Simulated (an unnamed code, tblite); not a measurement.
Ga₂AsN: GFN1-xTB, run from Python

These are simulated results from tblite 0.8.0, not measurements. The cell was built from a prototype and was relaxed with r2SCAN in plane waves (unnamed code). It may be hypothetical. All runs are without spin polarisation.

Space group P-4m2 (No. 115), tetragonal; conventional cell a = 3.604 Å, c = 5.064 Å, 16.44 Å³ an atom. N is surrounded by 4 Ga at 2.06 Å; Ga is surrounded by 2 N at 2.06 Å and 2 As at 2.36 Å; As is surrounded by 4 Ga at 2.36 Å.

tblite solves periodic systems at the zone centre alone, so the script builds a cluster of 3×3×2 conventional cells (72 atoms), which folds in a coarse mesh of k points.

run.py reads:

```python
import json
from ase import Atoms
from ase.build import make_supercell
from ase.units import Bohr, GPa, Hartree
from tblite.interface import Calculator

atoms = Atoms(['N', 'Ga', 'As', 'Ga'],
              cell=[[3.603933, 0.0, 0.0], [0.0, 3.603933, 0.0], [0.0, 0.0, 5.063769]],
              scaled_positions=[[-0.0, 0.0, 0.0], [0.0, 0.5, 0.801628], [0.5, 0.5, 0.5], [0.5, 0.0, 0.198372]],
              pbc=True)
cluster = make_supercell(atoms, [[3, 0, 0], [0, 3, 0], [0, 0, 2]])
calc = Calculator('GFN1-xTB', cluster.numbers, cluster.positions / Bohr, lattice=cluster.cell[:] / Bohr, periodic=cluster.pbc)
calc.set('temperature', 0.02 / Hartree)
calc.set('max-iter', 150)
res = calc.singlepoint()
levels = res.get('orbital-energies') * Hartree
nv = round(res.get('orbital-occupations').sum() / 2)
cells = len(cluster) // len(atoms)
out = {'energy_per_cell': res.get('energy') * Hartree / cells, 'homo': levels[nv - 1], 'lumo': levels[nv],
       'stress': (-res.get('virial') * Hartree / cluster.get_volume() / GPa).tolist(), 'charges': res.get('charges')[:len(atoms)].tolist(), 'electrons': 2 * nv / cells}
json.dump(out, open('results.json', 'w'))
for key, value in out.items():
    print(key, value)
```

Command: `python run.py`.

The log:

```
------------------------------------------------------------
  cycle        total energy    energy error   density error
------------------------------------------------------------
      1     -141.5757580521  -1.4160483E+02   7.0472703E-01
      2     -141.1497051125   4.2605294E-01   5.1101987E-01
      3     -145.6528204392  -4.5031153E+00   3.1767987E-01
      4     -115.8973507022   2.9755470E+01   5.8394525E-01
      5     -148.7101068383  -3.2812756E+01   5.8278056E-02
      6     -148.8185083214  -1.0840148E-01   1.9289663E-02
      7     -148.6898691239   1.2863920E-01   3.5645044E-02
      8     -148.8032909969  -1.1342187E-01   1.6046482E-02
      9     -148.8151354393  -1.1844442E-02   1.1233847E-02
     10     -148.8242953620  -9.1599226E-03   2.2346953E-03
     11     -148.8244258989  -1.3053695E-04   1.9571095E-03
     12     -148.8244992320  -7.3333051E-05   1.7584166E-03
     13     -148.8244623206   3.6911351E-05   1.8174102E-03
     14     -148.8244436640   1.8656612E-05   1.8428868E-03
     15     -148.8244372479   6.4161171E-06   1.8161653E-03
     16     -148.8245566873  -1.1943938E-04   1.3576913E-03
     17     -148.8246669142  -1.1022695E-04   8.3475713E-04
     18     -148.8247150600  -4.8145756E-05   4.7644285E-04
     19     -148.8247197973  -4.7373408E-06   4.0436210E-04
     20     -148.8247248712  -5.0738946E-06   3.0470255E-04
     21     -148.8247276859  -2.8146671E-06   2.3746178E-04
     22     -148.8247310725  -3.3866192E-06   1.1983677E-04
     23     -148.8247319026  -8.3011446E-07   5.2255971E-05
     24     -148.8247320621  -1.5945733E-07   3.1859067E-05
     25     -148.8247321475  -8.5467519E-08   1.1529257E-05
------------------------------------------------------------

energy_per_cell -224.98484646887397
homo -8.400179775648159
lumo -8.40017806649659
stress [[11.45347902698212, 3.1881057145809293e-06, 3.231085169043885e-06], [3.188105714693101e-06, 11.453408539437335, 1.7051276547118382e-07], [3.2310851693460487e-06, 1.7051276524653604e-07, 5.88563813202681]]
charges [-0.5206598649516558, 0.23029358281903517, 0.06003932871086781, 0.23029973426297556]
electrons 16.0
```

The cycle table is in hartree for the whole cluster, and the lines after it are in eV (the energy for one cell). The printed stress is in GPa and positive in compression, and the pressure is its mean diagonal.

GFN1-xTB gives no gap at the points read. On the same cell, plane-wave PBE (unnamed code, 8×8×6 k points and the special points) gives no gap (an overlap of 0.11 eV at the points read) and r2SCAN no gap (an overlap of 0.05 eV at the points read); on shared hosts these took about 11 and 29 core-seconds on the 4-atom cell.

The same script was run on cells scaled at fixed shape and fractional coordinates:

| volume (Å³/atom) | energy (meV/atom) | pressure (GPa, positive in compression) | gap (eV) |
| --- | --- | --- | --- |
| 14.47 | 234.0 | 29.93 | 0.07 |
| 15.46 | 84.8 | 18.47 | 0.00 |
| 16.44 | 0.0 | 9.60 | 0.00 |
| 17.43 | -38.8 | 3.34 | 0.00 |
| 18.42 | -44.9 | -1.12 | 0.00 |

A Birch-Murnaghan fit puts the minimum at 18.13 Å³/atom, 10.3 % above the given cell, with a bulk modulus of 76.5 GPa at fixed shape.

xTB was fitted mostly to molecules, and a small cluster samples few k points, so gaps, pressures and kinks along a curve can be far from a solid's.

Spin-orbit coupling is left out.
